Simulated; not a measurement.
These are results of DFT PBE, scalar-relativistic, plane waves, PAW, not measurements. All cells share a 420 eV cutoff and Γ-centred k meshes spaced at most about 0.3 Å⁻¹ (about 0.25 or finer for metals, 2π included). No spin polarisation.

All energies are static (0 K, no zero-point motion).

Compare these two cells of Tl2F, each relaxed at this level.

1.

Space group Pn-3m:1 (No. 224). a = 5.908 Å, b = 5.908 Å, c = 5.908 Å, α = 90.00°, β = 90.00°, γ = 90.00°
| atom | site | symmetry | x | y | z |
| --- | --- | --- | --- | --- | --- |
| Tl | 4c | .-3m | 0.7500 | 0.7500 | 0.7500 |
| F | 2a | -43m | 0.0000 | 0.0000 | 0.0000 |

2.

Space group P6/mmm (No. 191). a = 3.580 Å, b = 3.580 Å, c = 8.027 Å, α = 90.00°, β = 90.00°, γ = 120.00°
| atom | site | symmetry | x | y | z |
| --- | --- | --- | --- | --- | --- |
| Tl | 2e | 6mm | 0.0000 | 0.0000 | 0.2858 |
| F | 1a | 6/mmm | 0.0000 | 0.0000 | 0.0000 |

Problem. Which is lower in energy, and by how much?

Solution. Cell 2 is lower, by 46 meV/atom. Cell 1 has the cuprite type, space group Pn-3m (No. 224), 34.4 Å³/atom and no gap on its mesh; cell 2 has space group P6/mmm (No. 191), 29.7 Å³/atom and no gap. Counting F atoms around Tl (those within 1.25 times the shortest such distance or 1.15 times the sum of covalent radii, 1.27 where that leaves under three; the shortest distance is added where it exceeds 1.18 times the sum of covalent radii), cell 1 has Tl 2 from 2.6 Å and cell 2 has Tl 1. The denser one is the lower, and pressure would at first widen the difference. In cell 1, Tl is surrounded by 2 F at 2.56 Å and 12 Tl at 4.18 Å; F is surrounded by 4 Tl at 2.56 Å. In cell 2, Tl is surrounded by 1 F at 2.29 Å and 7 Tl at 3.44–3.58 Å; around F lie 2 Tl at 2.29 Å. Both come from invented guesses. The lowest form computed isn't among them: it has space group P4/mmm (No. 123), 25.9 Å³/atom and lies 52 meV/atom below the best shown.

Spin–orbit coupling, which can matter for Tl, is left out. In P6/mmm an odd number of electrons in the primitive cell allows no gap without spin; a larger cell or a magnetic state could open one. Cells relaxed within their symmetry can be saddle points. Some types were kept out of the candidates beforehand, so the set may lack a known form.
